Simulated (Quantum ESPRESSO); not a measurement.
# ZrB (Pmm2) in Quantum ESPRESSO: a series of runs

The runs below take ZrB through phonons, phonons and electron-phonon coupling, with PBE.

All numbers are computed with Quantum ESPRESSO 7.5; they aren't measurements. Logs are shortened: lines on timing, memory, paths and dates and some standing lists are left out, and cuts for length are marked.

**1. The crystal as given**

Symmetry: Pmm2, No. 25, orthorhombic system. The conventional cell has a = 3.306 Å, b = 3.355 Å, c = 2.943 Å, α = 90.00°, β = 90.00°, γ = 90.00°. Zr (site symmetry mm2) has 8 B at 2.60 to 2.99 Å and 2 Zr at 2.94 Å as nearest neighbours. Around B (site symmetry mm2) lie 8 Zr at 2.60 to 2.99 Å and 2 B at 2.94 Å.

The cell was built by a generator and needn't be a form met in nature.

**2. Phonons, PBE**

pw.in

```
&CONTROL
  calculation = 'scf'
  prefix = 'pwscf'
  outdir = './tmp'
  pseudo_dir = './pseudo'
  tprnfor = .true.
  tstress = .true.
  disk_io = 'low'
/
&SYSTEM
  ibrav = 0
  celldm(1) = 8
  nat = 2
  ntyp = 2
  ecutwfc = 55
  ecutrho = 440
  nbnd = 13
  occupations = 'smearing'
  smearing = 'mv'
  degauss = 0.01469973
/
&ELECTRONS
  conv_thr = 4d-10
  electron_maxstep = 120
  mixing_beta = 0.5
/
ATOMIC_SPECIES
Zr    91.2240 Zr_pbe_v1.uspp.F.UPF
B     10.8100 b_pbe_v1.4.uspp.F.UPF
CELL_PARAMETERS alat
  0.7809973251584   0.0000000000000   0.0000000000000
  0.0000000000000   0.7924665454402   0.0000000000000
  0.0000000000000   0.0000000000000   0.6952639232558
ATOMIC_POSITIONS crystal
Zr     0.0000000000    0.5000000000    0.1430201400
B      0.5000000000    0.0000000000    0.7684669200
K_POINTS automatic
8 8 9 0 0 0
```

relax.in

```
&CONTROL
  calculation = 'relax'
  prefix = 'pwscf'
  outdir = './tmp'
  pseudo_dir = './pseudo'
  tprnfor = .true.
  tstress = .true.
  disk_io = 'low'
  nstep = 40
  forc_conv_thr = 0.0001
  etot_conv_thr = 1d-06
/
&SYSTEM
  ibrav = 0
  celldm(1) = 8
  nat = 2
  ntyp = 2
  ecutwfc = 55
  ecutrho = 440
  nbnd = 13
  occupations = 'smearing'
  smearing = 'mv'
  degauss = 0.01469973
/
&ELECTRONS
  conv_thr = 4d-10
  electron_maxstep = 120
  mixing_beta = 0.5
/
&IONS
  ion_dynamics = 'bfgs'
/
ATOMIC_SPECIES
Zr    91.2240 Zr_pbe_v1.uspp.F.UPF
B     10.8100 b_pbe_v1.4.uspp.F.UPF
CELL_PARAMETERS alat
  0.7809973251584   0.0000000000000   0.0000000000000
  0.0000000000000   0.7924665454402   0.0000000000000
  0.0000000000000   0.0000000000000   0.6952639232558
ATOMIC_POSITIONS crystal
Zr     0.0000000000    0.5000000000    0.1430201400
B      0.5000000000    0.0000000000    0.7684669200
K_POINTS automatic
8 8 9 0 0 0
```

scf2.in

```
&CONTROL
  calculation = 'scf'
  prefix = 'pwscf'
  outdir = './tmp'
  pseudo_dir = './pseudo'
  tprnfor = .true.
  tstress = .true.
  disk_io = 'low'
/
&SYSTEM
  ibrav = 0
  celldm(1) = 8
  nat = 2
  ntyp = 2
  ecutwfc = 55
  ecutrho = 440
  nbnd = 13
  occupations = 'smearing'
  smearing = 'mv'
  degauss = 0.01469973
/
&ELECTRONS
  conv_thr = 1d-13
  electron_maxstep = 120
  mixing_beta = 0.5
  startingpot = 'file'
  startingwfc = 'file'
/
ATOMIC_SPECIES
Zr    91.2240 Zr_pbe_v1.uspp.F.UPF
B     10.8100 b_pbe_v1.4.uspp.F.UPF
CELL_PARAMETERS alat
  0.7809973251584   0.0000000000000   0.0000000000000
  0.0000000000000   0.7924665454402   0.0000000000000
  0.0000000000000   0.0000000000000   0.6952639232558
ATOMIC_POSITIONS crystal
Zr     0.0000000000    0.5000000000    0.2057033234
B      0.5000000000    0.0000000000    0.7057837366
K_POINTS automatic
8 8 9 0 0 0
```

ph.in

```
phonons of ZrB
&INPUTPH
  prefix = 'pwscf'
  outdir = './tmp'
  tr2_ph = 1d-18
  fildyn = 'dyn'
  niter_ph = 90
  alpha_mix(1) = 0.4
/
0.0000000000 0.0000000000 0.0000000000
```

dynmat.in

```
&INPUT
  fildyn = 'dyn'
  asr = 'crystal'
  filout = 'dynmat.disp'
  fileig = 'dynmat.eig'
/
```

Potentials or basis: SSSP 1.3 efficiency PBE.

Started as:

```console
$ OMP_NUM_THREADS=1 mpirun -n 4 pw.x -nk 4 -in pw.in > pw.out
$ OMP_NUM_THREADS=1 mpirun -n 4 pw.x -nk 4 -in relax.in > relax.out
$ OMP_NUM_THREADS=1 mpirun -n 4 pw.x -nk 4 -in scf2.in > scf2.out
$ OMP_NUM_THREADS=1 mpirun -n 4 ph.x -nk 4 -in ph.in > ph.out
$ OMP_NUM_THREADS=1 mpirun -n 1 dynmat.x -in dynmat.in > dynmat.out
```

pw.out:

```text
This program is part of the open-source Quantum ESPRESSO suite
     for quantum simulation of materials; please cite
[... 6 lines left out ...]
     using ibrav=0 with symmetry is DISCOURAGED, use correct ibrav instead

     K-points division:     npool     =       4
     Subspace diagonalization in iterative solution of the eigenvalue problem:
     a serial algorithm will be used

     G-vector sticks info
     --------------------
     sticks:   dense  smooth     PW     G-vecs:    dense   smooth      PW
     Sum        1383     689    217                34327    12111    2103

     Using Slab Decomposition

     bravais-lattice index     =            0
     lattice parameter (alat)  =       8.0000  a.u.
     unit-cell volume          =     220.3181 (a.u.)^3
     number of atoms/cell      =            2
     number of atomic types    =            2
     number of electrons       =        15.00
     number of Kohn-Sham states=           13
     kinetic-energy cutoff     =      55.0000  Ry
     charge density cutoff     =     440.0000  Ry
     scf convergence threshold =      4.0E-10
     mixing beta               =       0.5000
     number of iterations used =            8  plain     mixing
     Exchange-correlation=  SLA  PW   PBX  PBC
                           (   1   4   3   4   0   0   0)

     celldm(1)=   8.000000  celldm(2)=   0.000000  celldm(3)=   0.000000
     celldm(4)=   0.000000  celldm(5)=   0.000000  celldm(6)=   0.000000

     crystal axes: (cart. coord. in units of alat)
               a(1) = (   0.780997   0.000000   0.000000 )
               a(2) = (   0.000000   0.792467   0.000000 )
               a(3) = (   0.000000   0.000000   0.695264 )

     reciprocal axes: (cart. coord. in units 2 pi/alat)
               b(1) = (  1.280414  0.000000  0.000000 )
               b(2) = (  0.000000  1.261883  0.000000 )
               b(3) = (  0.000000  0.000000  1.438303 )

     PseudoPot. # 1 for Zr read from file:
     Zr_pbe_v1.uspp.F.UPF
     Pseudo is Ultrasoft + core correction, Zval = 12.0
     Generated by new atomic code, or converted to UPF format
     Using radial grid of  887 points,  6 beta functions with:
                l(1) =   0
                l(2) =   0
                l(3) =   1
                l(4) =   1
                l(5) =   2
                l(6) =   2
     Q(r) pseudized with  6 coefficients,  rinner =    1.200   1.200   1.200
                                                       1.200   1.200

     PseudoPot. # 2 for B  read from file:
     b_pbe_v1.4.uspp.F.UPF
     Pseudo is Ultrasoft + core correction, Zval =  3.0
     Generated by new atomic code, or converted to UPF format
     Using radial grid of  781 points,  4 beta functions with:
                l(1) =   0
                l(2) =   0
                l(3) =   1
                l(4) =   1
     Q(r) pseudized with  8 coefficients,  rinner =    1.100   1.100   1.100

     atomic species   valence    mass     pseudopotential
     Zr               12.00    91.22400     Zr( 1.00)
     B                 3.00    10.81000     B ( 1.00)

      4 Sym. Ops. (no inversion) found

   Cartesian axes

     site n.     atom                  positions (alat units)
         1        Zr     tau(   1) = (   0.0000000   0.3962333   0.0994367  )
         2        B      tau(   2) = (   0.3904987   0.0000000   0.5342873  )

     number of k points=   125  Marzari-Vanderbilt smearing, width (Ry)=  0.0147

     Number of k-points >= 100: set verbosity='high' to print them.

     Dense  grid:    34327 G-vectors     FFT dimensions: (  45,  45,  40)

     Smooth grid:    12111 G-vectors     FFT dimensions: (  30,  30,  27)

     Initial potential from superposition of free atoms

     starting charge      14.9976, renormalised to      15.0000

     negative rho (up, down):  6.070E-02 0.000E+00
     Starting wfcs are   17 randomized atomic wfcs

     Self-consistent Calculation

     iteration #  1     ecut=    55.00 Ry     beta= 0.50
     Davidson diagonalization with overlap
     ethr =  1.00E-02,  avg # of iterations =  2.0

     negative rho (up, down):  6.144E-02 0.000E+00

     total energy              =    -105.44592114 Ry
     estimated scf accuracy    <       0.15735893 Ry

     iteration #  2     ecut=    55.00 Ry     beta= 0.50
     Davidson diagonalization with overlap
     ethr =  1.05E-03,  avg # of iterations =  2.0

     negative rho (up, down):  6.156E-02 0.000E+00

     total energy              =    -105.49331309 Ry
     estimated scf accuracy    <       0.11551811 Ry

     iteration #  3     ecut=    55.00 Ry     beta= 0.50
     Davidson diagonalization with overlap
     ethr =  7.70E-04,  avg # of iterations =  1.1

     negative rho (up, down):  6.191E-02 0.000E+00

     total energy              =    -105.50848897 Ry
     estimated scf accuracy    <       0.00341580 Ry

     iteration #  4     ecut=    55.00 Ry     beta= 0.50
     Davidson diagonalization with overlap
     ethr =  2.28E-05,  avg # of iterations =  2.1

     negative rho (up, down):  6.195E-02 0.000E+00

     total energy              =    -105.50915634 Ry
     estimated scf accuracy    <       0.00099657 Ry

     iteration #  5     ecut=    55.00 Ry     beta= 0.50
     Davidson diagonalization with overlap
     ethr =  6.64E-06,  avg # of iterations =  1.1

     negative rho (up, down):  6.198E-02 0.000E+00

     total energy              =    -105.50933827 Ry
     estimated scf accuracy    <       0.00002681 Ry

     iteration #  6     ecut=    55.00 Ry     beta= 0.50
     Davidson diagonalization with overlap
     ethr =  1.79E-07,  avg # of iterations =  2.0

     negative rho (up, down):  6.198E-02 0.000E+00

     total energy              =    -105.50934085 Ry
     estimated scf accuracy    <       0.00000120 Ry

     iteration #  7     ecut=    55.00 Ry     beta= 0.50
     Davidson diagonalization with overlap
     ethr =  8.02E-09,  avg # of iterations =  2.1

     negative rho (up, down):  6.197E-02 0.000E+00

     total energy              =    -105.50934108 Ry
     estimated scf accuracy    <       0.00000010 Ry

     iteration #  8     ecut=    55.00 Ry     beta= 0.50
     Davidson diagonalization with overlap
     ethr =  6.66E-10,  avg # of iterations =  2.0

     negative rho (up, down):  6.197E-02 0.000E+00

     total energy              =    -105.50934110 Ry
     estimated scf accuracy    <          2.2E-09 Ry

     iteration #  9     ecut=    55.00 Ry     beta= 0.50
     Davidson diagonalization with overlap
     ethr =  1.50E-11,  avg # of iterations =  3.2

     negative rho (up, down):  6.197E-02 0.000E+00

     total energy              =    -105.50934110 Ry
     estimated scf accuracy    <          1.8E-09 Ry

     iteration # 10     ecut=    55.00 Ry     beta= 0.50
     Davidson diagonalization with overlap
     ethr =  1.19E-11,  avg # of iterations =  2.0

     negative rho (up, down):  6.197E-02 0.000E+00

     End of self-consistent calculation

     Number of k-points >= 100: set verbosity='high' to print the bands.

     the Fermi energy is    11.8850 ev

!    total energy              =    -105.50934110 Ry
     estimated scf accuracy    <          1.4E-10 Ry
     smearing contrib. (-TS)   =      -0.00030418 Ry
     internal energy E=F+TS    =    -105.50903692 Ry

     The total energy is F=E-TS. E is the sum of the following terms:
     one-electron contribution =     -19.40370246 Ry
     hartree contribution      =      15.42068387 Ry
     xc contribution           =     -20.52579889 Ry
     ewald contribution        =     -81.00021945 Ry

     convergence has been achieved in  10 iterations

     negative rho (up, down):  6.197E-02 0.000E+00

     Forces acting on atoms (cartesian axes, Ry/au):

     atom    1 type  1   force =     0.00000000    0.00000000    0.00751925
     atom    2 type  2   force =     0.00000000    0.00000000   -0.00751925

     Total force =     0.010634     Total SCF correction =     0.000001

     Computing stress (Cartesian axis) and pressure

     negative rho (up, down):  6.197E-02 0.000E+00
          total   stress  (Ry/bohr**3)                   (kbar)     P=     -162.58
  -0.00109527   0.00000000   0.00000000         -161.12        0.00        0.00
   0.00000000  -0.00105194   0.00000000            0.00     -154.75        0.00
   0.00000000   0.00000000  -0.00116835            0.00        0.00     -171.87

=------------------------------------------------------------------------------=
   JOB DONE.
=------------------------------------------------------------------------------=
```

It took 3.1 min on 4 MPI ranks of Arm Neoverse V2, shared host; peak memory 0.36 GiB.

Results:

```
Free energy                   : -1435.5524 eV
Pressure after relaxing       : -19.2 GPa
Band gap on the k mesh        : none (metal or under the smearing width)
Highest phonon frequency at Γ : 246 cm⁻¹
```

Stress tensor (GPa, compression positive):
```
-18.40   0.00   0.00
  0.00 -17.39   0.00
  0.00   0.00 -21.76
```

The path:
| step | energy change (eV) | largest force (eV/Å) | pressure (GPa) |
| --- | --- | --- | --- |
| 1 | 0.0000 | 0.1933 | -16.26 |
| 2 | -0.0015 | 0.1851 | -16.39 |
| 3 | -0.0031 | 0.1763 | -16.52 |
| 4 | -0.0053 | 0.1632 | -16.72 |
| 5 | -0.0083 | 0.1443 | -17.00 |
| 6 | -0.0122 | 0.1180 | -17.39 |
| 7 | -0.0167 | 0.0838 | -17.91 |
| 8 | -0.0209 | 0.0466 | -18.51 |
| 9 | -0.0236 | 0.0211 | -18.99 |
| 10 | -0.0246 | 0.0059 | -19.17 |
| 11 | -0.0246 | 0.0001 | -19.19 |
| 12 | -0.0246 | 0.0000 | -19.19 |

Final structure:
```yaml
crystal:
  lattice:
    - [3.30629, 0.00000, 0.00000]
    - [0.00000, 3.35484, 0.00000]
    - [0.00000, 0.00000, 2.94334]
  atoms:
    - { symbol: Zr, position: [0.00000, 0.50000, 0.20570] }
    - { symbol: B, position: [0.50000, 0.00000, 0.70578] }
```

Levels at points of the mesh, in eV from the Fermi level:
```csv
k point,band 6,band 7,band 8,band 9,band 10,band 11
"(0.00, 0.00, 0.00)",-1.49,-1.43,1.51,1.72,3.16,3.65
"(0.00, -0.50, 0.00)",-4.78,-0.90,-0.77,1.30,4.19,4.56
"(-0.50, 0.00, 0.00)",-4.75,-0.97,-0.85,1.31,4.46,4.51
"(-0.50, -0.50, 0.00)",-1.83,-1.75,-1.22,3.01,3.08,4.46
```

Phonon frequencies in cm⁻¹ (negative: imaginary):
| q point | frequencies |
| --- | --- |
| (0.000, 0.000, 0.000) | -3 -1 6 78 212 246 |

Caveat: the mesh is thin for the phonons of a metal; the cell is more than 3 GPa from zero pressure, which shifts response properties; the cell relaxed to another space group than the one typed.

(Continued in part 2 of 3.)
